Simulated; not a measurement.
## Fe on a Yb site in YbSi2Ru2, calculated

Level of theory: PBEsol, collinear spin, scalar-relativistic; plane waves to 420 eV (PAW set soft_2), k-mesh 3×3×3.

The relaxed host crystal (no gap at this level of theory):

```
Yb Ru Si
1.0
    -2.06532    2.06532    4.76011
     2.06532   -2.06532    4.76011
     2.06532    2.06532   -4.76011
Yb Ru Si
1 2 2
Direct
  0.00000 0.00000 0.00000
  0.75000 0.25000 0.50000
  0.25000 0.75000 0.50000
  0.36860 0.36860 0.00000
  0.63140 0.63140 0.00000
```

Supercell of 25 atoms, rows of the matrix [[0,-1,-2],[1,-1,1],[-2,0,-1]] times the cell vectors; Fe on a Yb site at (0.000, 0.000, 0.000) in fractions of the cell above. Atoms are relaxed at the host's cell, from a start shaken by 0.05 Å near the defect. The cell loses 1 of its 5 Yb, so this is a heavily doped crystal.

Distances from the Fe atom (Å), by shell of the perfect crystal:

```
shell  perfect crystal    relaxed, charge 0
 8 Ru             3.15  3.10 (2.83 to 3.38)
 8 Si             3.18  3.22 (3.08 to 3.36)
```

```
charge  moment of the cell (μB)  moment on Fe (μB)  gap of the cell on the mesh (eV)
     0                     3.94               3.24                              0.00
```

Formation energy of the neutral defect: 3.91 eV, taking atoms from and to the elements' standard states (no corrections for gases), so it belongs to those chemical potentials alone.

Caveats: 4f shell without a U, which puts 4f levels too near the Fermi level; open f or d shells may hold a state above the lowest; small supercell, so energies and levels can be off by tenths of an eV; one random start near the defect, so other minima are possible.

Wall-clock times, where recorded: PBEsol single point (25 atoms), 7.5 s; PBEsol cell relaxation (5 atoms), 39 s; PBEsol relaxation (25 atoms), 14 min. They ran on 8 threads of Arm Neoverse V2. Launch command: `dft run input.yaml --threads 8 --pin off --max-ram 14336MiB --backend cpu --events-out ev --progress --plain --runs-dir out`. The times give a sense of scale, and aren't a controlled comparison. The machines were shared, and the program was a development build.
